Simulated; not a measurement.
Computed with DFT PBE, scalar-relativistic, plane waves, PAW. All cells share a 420 eV cutoff and Γ-centred k meshes spaced at most about 0.3 Å⁻¹ (about 0.25 or finer for metals, 2π included). No spin polarisation.

All energies are static (0 K, no zero-point motion).

Two relaxed structures of Mg2Si3N:

A.

```cif
data_structure
_symmetry_space_group_name_H-M 'P3m1'
_symmetry_Int_Tables_number 156
_cell_length_a 3.8713
_cell_length_b 3.8713
_cell_length_c 8.0371
_cell_angle_alpha 90.000
_cell_angle_beta 90.000
_cell_angle_gamma 120.000
_cell_volume 104.31
loop_
_atom_site_label
_atom_site_type_symbol
_atom_site_symmetry_multiplicity
_atom_site_Wyckoff_symbol
_atom_site_fract_x
_atom_site_fract_y
_atom_site_fract_z
_atom_site_occupancy
Mg1 Mg 1 b 0.33333 0.66667 0.65012 1
Mg2 Mg 1 b 0.33333 0.66667 0.24129 1
Si1 Si 1 c 0.66667 0.33333 0.38842 1
Si2 Si 1 c 0.66667 0.33333 0.06328 1
Si3 Si 1 a 0.00000 0.00000 0.93425 1
N1 N 1 a 0.00000 0.00000 0.72265 1
```

B.

```cif
data_structure
_symmetry_space_group_name_H-M 'P1'
_symmetry_Int_Tables_number 1
_cell_length_a 4.6473
_cell_length_b 5.1279
_cell_length_c 5.2170
_cell_angle_alpha 90.764
_cell_angle_beta 106.465
_cell_angle_gamma 107.915
_cell_volume 112.76
loop_
_atom_site_label
_atom_site_type_symbol
_atom_site_symmetry_multiplicity
_atom_site_Wyckoff_symbol
_atom_site_fract_x
_atom_site_fract_y
_atom_site_fract_z
_atom_site_occupancy
Mg1 Mg 1 a 0.95035 0.98819 0.93123 1
Mg2 Mg 1 a 0.34215 0.43853 0.62721 1
Si1 Si 1 a 0.41075 0.97877 0.41424 1
Si2 Si 1 a 0.60576 0.25535 0.09334 1
Si3 Si 1 a 0.89520 0.67325 0.38260 1
N1 N 1 a 0.67078 0.79091 0.55139 1
```

Question: Which would you expect to be lower, and how large is the difference?

Answer: B is lower, by 101 meV/atom. A has space group P3m1 (No. 156), 17.4 Å³/atom and no gap on its mesh; B has space group P1 (No. 1), 18.8 Å³/atom and no gap. Counting Mg or Si atoms around N (for each partner element, those within 1.25 times its shortest distance or 1.15 times the sum of covalent radii, where it is the nearest in units of that sum or under 1.3; a plus sign parts groups by distance over the sum of covalent radii), A has N 1+3 and B has N 4. A holds Si–Si nets (shortest 2.46 Å); B holds Si–Si chains (shortest 2.38 Å). The lower one is the more open, so pressure narrows the difference. In A, Mg on its first site has 3 N at 2.31 Å; around Si on its first site lie 3 Mg at 2.53 Å and 1 Si at 2.61 Å; N has 1 Si at 1.70 Å and 3 Mg at 2.31 Å; 3 more sites not described. In B, Mg on its first site has 1 N at 2.08 Å and 4 Si at 2.69–2.90 Å; Si on its first site is surrounded by 1 N at 1.77 Å, 2 Si at 2.38–2.40 Å and 2 Mg at 2.74–2.82 Å; N has 2 Si at 1.77 Å and 2 Mg at 2.08–2.10 Å; 3 more sites not described. Both come from invented guesses. The lowest form computed isn't among them: it has space group P-3m1 (No. 164), 15.3 Å³/atom and lies 36 meV/atom below the best shown.

Cells relaxed within their symmetry can be saddle points. Some candidate types were left out of the draw beforehand, so a known form may be missing.
